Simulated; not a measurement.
# Settings compared: ScFe2

The input file (plane waves):

```yaml
crystal:
  lattice:
    - [0.0, 3.485848, 3.485848]
    - [3.485848, 0.0, 3.485848]
    - [3.485848, 3.485848, 0.0]
  atoms:
    - { symbol: Sc, position: [0.0, 0.0, 0.0] }
    - { symbol: Sc, position: [0.25, 0.25, 0.25] }
    - { symbol: Fe, position: [0.625, 0.625, 0.625] }
    - { symbol: Fe, position: [0.125, 0.625, 0.625] }
    - { symbol: Fe, position: [0.625, 0.625, 0.125] }
    - { symbol: Fe, position: [0.625, 0.125, 0.625] }
  symmetry: { tolerance: 0.0003 }
kpoints:
  mp_grid: { grid: [5, 5, 5], shift: [0, 0, 0] }
magnetization:
  spin_polarized: false
scf:
  occupations: { method: gaussian, width: 0.0961 }
hamiltonian:
  pseudopotentials: { kind: paw }
  xc: pbe
  hubbard:
    projectors: all-electron-ortho-atomic
    sites: [{ species: Fe, l: d, u: 2.38, j: 0.67 }]
basis:
  ecutwfc: 420
output:
  forces: true
  stress: true
  eigenvalues: true
relax:
  max_steps: 40
  cell: {}
```

Run with:

```bash
dft run input.yaml --threads 1 --pin off --max-ram 2560MiB --backend cpu --events-out ev --progress --plain --runs-dir out
```

Origin of the cell: a known structure type with other elements, at an estimated volume, so it need not be a known compound.

Output of this run (shortened):

```
SCF iter   1: F=—  HF=-22188.051058 eV  Δρ=1.16e-1  dr2=7.59e0
SCF iter   2: F=—  HF=-22188.833968 eV  Δρ=1.38e-1  dr2=1.81e1  defer=18  recentre
SCF iter   3: F=—  HF=-22187.340522 eV  Δρ=4.27e-2  dr2=9.80e-1  defer=22
SCF iter   4: F=—  HF=-22187.244020 eV  Δρ=1.88e-2  dr2=2.74e-1  defer=17
SCF iter   5: F=—  HF=-22187.232081 eV  Δρ=5.78e-3  dr2=9.68e-3  defer=17
SCF iter   6: F=—  HF=-22187.235232 eV  Δρ=3.80e-3  dr2=7.05e-3  defer=17
SCF iter   7: F=—  HF=-22187.234559 eV  Δρ=7.46e-4  dr2=1.80e-4  defer=17
SCF iter   8: F=—  HF=-22187.234638 eV  Δρ=5.77e-4  dr2=3.06e-4  defer=17
SCF iter   9: F=—  HF=-22187.234617 eV  Δρ=7.76e-5  dr2=4.45e-6  defer=17
SCF iter  10: F=—  HF=-22187.234612 eV  Δρ=3.11e-5  dr2=6.92e-7  defer=17
SCF iter  11: F=-22187.234612 eV  HF=-22187.234612 eV  Δρ=1.39e-6  dr2=8.72e-10
relax step   1: F+E_penalty+E_count = -22187.234612 eV  Δ(F+E_penalty+E_count) = +0.000e0 eV  max|allowed force component| = 1.696e-17 eV/Å  Δτ_max = 0.0000 Å  P = -7.823 GPa  Ω = 84.714 Å³ […]
relax step   2: F+E_penalty+E_count = -22187.345078 eV  Δ(F+E_penalty+E_count) = -1.105e-1 eV  max|allowed force component| = 1.079e-17 eV/Å  Δτ_max = 0.0000 Å  P = +0.032 GPa  Ω = 80.438 Å³ […]
relax step   3: F+E_penalty+E_count = -22187.343578 eV  Δ(F+E_penalty+E_count) = +1.500e-3 eV  max|allowed force component| = 2.814e-17 eV/Å  Δτ_max = 0.0000 Å  P = +0.030 GPa  Ω = 80.438 Å³  stress off target by 3.04e-2 GPa […]
SCF 3 converged in 9 iterations: F = -22187.343578 eV  dr2 = 7.34e-13
basis re-selected at this cell: Δ(F+E_penalty+E_count) = +1.500e-3 eV, ΔP = -0.001 GPa vs the last step (what re-selecting the basis moved, of the pressure what is left beyond the Pulay corre […]
SCF converged after 9 iterations
Free energy (F): -22187.343578 eV
Harris-Foulkes:  -22187.343578 eV  (|F-HF|=3.64e-12)
Internal energy: -22187.302892 eV  (E = F + TS)
E sigma→0 (E₀):  -22187.323235 eV
Entropy (-TS):   -0.040686 eV (-6.781 meV/atom)
Fermi energy:    16.210497 eV
--- Per-component energies (eV) ---
  E_band       = -1156.094473
  E_kinetic    = 1948.320207
  E_local      = -11096.618730  (includes V_loc(G=0)·N_el)
  E_nonlocal   = 1025.357148
  E_hartree    = 4637.362946
  E_xc         = -687.094022
  E_vxc        = -874.812383  (∫ρ·V_xc dr)
  E_hubbard    = 6.970384  (on-site DFT+U / exact-exchange correction)
  E_vhub       = -10.008218  (the Hubbard potential's part of the band-sum identity)
  E_paw        = -7371.444586  (= ΣΔE_a)
  E_vpaw       = -1423.062155  (= ΣTr[D̂ρ^β])
  E_aug_tail   = 0.003682  (compensation charges beyond the density's cutoff)
  E_ewald      = -10650.159922
  E_smearing   = -0.040686  (= −TS)
  Σ components = -22187.343578   (vs F -22187.343578, Δ=0.00e0)
--- DFT+U+J on-site energies (Liechtenstein; fll double counting; per corrected site; eV) ---
  site 2 (l=d): U=2.3800  J=0.6700  Tr N=7.0026  E_int=45.895466  E_dc=44.152870  E_U=1.742596
  site 3 (l=d): U=2.3800  J=0.6700  Tr N=7.0026  E_int=45.895466  E_dc=44.152870  E_U=1.742596
  site 4 (l=d): U=2.3800  J=0.6700  Tr N=7.0026  E_int=45.895466  E_dc=44.152870  E_U=1.742596
  site 5 (l=d): U=2.3800  J=0.6700  Tr N=7.0026  E_int=45.895466  E_dc=44.152870  E_U=1.742596
--- Forces (eV/Å), atoms counted from 1 ---
  atom   1  Sc    -0.000000    -0.000000     0.000000
  atom   2  Sc     0.000000     0.000000    -0.000000
  atom   3  Fe    -0.000000     0.000000    -0.000000
  atom   4  Fe    -0.000000     0.000000     0.000000
  atom   5  Fe    -0.000000     0.000000    -0.000000
  atom   6  Fe    -0.000000     0.000000    -0.000000
  max |Σ_I F_I| component: 1.16e-17 eV/Å
--- Stress (GPa, compression-positive) ---
        0.030377       0.000000       0.000000
        0.000000       0.030377       0.000000
        0.000000       0.000000       0.030377
  P = ⅓ Tr σ = 0.0304 GPa (0.304 kbar)
Occupation matrices written to <dir>
--- Relaxed structure (2 steps of the walk, 2 accepted, 1 SCFs on fresh bases) ---
  F+E_penalty+E_count = -22187.343578 eV   max|allowed force component| = 2.814e-17 eV/Å   (the final SCF, on the basis selected at the relaxed cell)
  cell:  # Å, volume = 80.4382 Å³
    - [0.0, 3.426184, 3.426184]
    - [3.426184, 0.0, 3.426184]
    - [3.426184, 3.426184, 0.0]
  atoms:
    - { symbol: Sc, position: [0.0, 0.0, 0.0] }
    - { symbol: Sc, position: [0.25, 0.25, 0.25] }
    - { symbol: Fe, position: [0.625000, 0.625000, 0.625000] }
    - { symbol: Fe, position: [0.125, 0.625000, 0.625000] }
    - { symbol: Fe, position: [0.625000, 0.625000, 0.125] }
    - { symbol: Fe, position: [0.625000, 0.125, 0.625000] }
```

The same input was run again with these changes:

1. `hamiltonian.xc` pbe → rpbe; `basis.ecutrho_ratio` default → 4
2. `hamiltonian.hubbard` { projectors: all-electron-ortho-atomic, sites: [{ species: Fe, l: d, u: 2.38, j: 0.67 }] } → { sites: [{ species: Fe, l: d, u_eff: 5.0 }], double_counting: fll }
3. `hamiltonian.hubbard` { projectors: all-electron-ortho-atomic, sites: [{ species: Fe, l: d, u: 2.38, j: 0.67 }] } → { sites: [{ species: Fe, l: d, u_eff: 2.0 }], double_counting: fll }
4. `scf.convergence.dr2_threshold` default → 1.0e-08

```csv
run,end,SCF iterations,volume (Å³/atom),max force component (eV/Å),moment (μB),ΔE(σ→0) (meV/atom)
base,converged,29,13.41,0.000,–,0
1,converged,31,13.77,0.000,–,–
2,converged,36,13.97,0.000,–,–
3,converged,27,13.41,0.000,–,–
4,converged,26,13.41,0.000,–,0.00
```

Energies are compared only where functional, datasets, charge and starting cell are the same.

Caveats of the base run: no spin polarisation, so a magnetic state may lie lower; the k mesh is coarse if the cell is a metal; the relaxation held the start's symmetry, so the end may be a saddle point.

Run 1: forces of this functional can be a tenth off on datasets made under PBE.

The base run ran for 16 s of wall time on 1 CPU thread(s) of a shared host, from the program's own first density.
